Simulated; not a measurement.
## MnTlF₃, a known structure type with other elements, at an estimated volume

```
Mn F Tl
1.0
     4.38927    0.00000    0.00000
     0.00000    4.38927    0.00000
     0.00000    0.00000    4.38927
Mn F Tl
1 3 1
Direct
  0.00000 0.00000 0.00000
  0.50000 0.00000 0.00000
  0.00000 0.50000 0.00000
  0.00000 0.00000 0.50000
  0.50000 0.50000 0.50000
```

Method: PBE, collinear spin; PAW, plane waves to 420 eV, 6×6×6 Γ-centred mesh, fermi-dirac occupations (width 0.1 eV), atoms fixed.

Magnetic state (reached from a saved solution, and it need not be the lowest): Mn1 up.

(1) What does the stress say?

(2) Is it stable against the elements?

(3) What do density and ELF say about some of the short contacts?

(4) Give the spin moments.

(5) What is the band gap?

(6) How is the charge shared?

(7) What is the character of the valence top and the conduction bottom?

Origin: a known structure type with other elements, at an estimated volume, so it need not be a known compound. Caveats: no spin-orbit coupling, which can shift this gap by tenths of an eV.

Answers

(1) The pressure is -3.2 GPa (compression positive), so with the atoms held at these fractions the cell would first shrink.

(2) -2.11 eV an atom against the elements' usual phases (free molecules for gases, crystals otherwise, with no correction for O₂ or N₂), so it is bound against them; other compounds may still compete. Relaxing would lower it.

(3) Mn–F at 2.19 Å: least valence density 0.33 e/Å³ and ELF 0.09 there. Tl–F at 3.10 Å: least valence density 0.08 e/Å³ and ELF 0.04 there, a closed-shell (ionic or weak) contact. These are pseudo-fields; inside the PAW spheres they differ from the all-electron ones.

(4) Mn1 +4.67 μB of spin moment in Bader basins; net size 5.00 μB a cell.

(5) The gap is 1.51 eV, indirect or between spins (the least direct gap found is 2.71 eV). A semilocal functional usually gives too small a gap.

(6) Bader charges in e: Mn +1.59, Tl +0.86, F -0.82. In the mean Mn gives up most and F takes most.

(7) Within 0.7 eV of the edges, the states project mainly on Mn d (70 %) and F p (28 %) below the gap and on Mn d (68 %) and Tl p (23 %) above it.

The run behind this (5 atoms in its input) took 42 s on one thread (processor not recorded). The program was a development build.
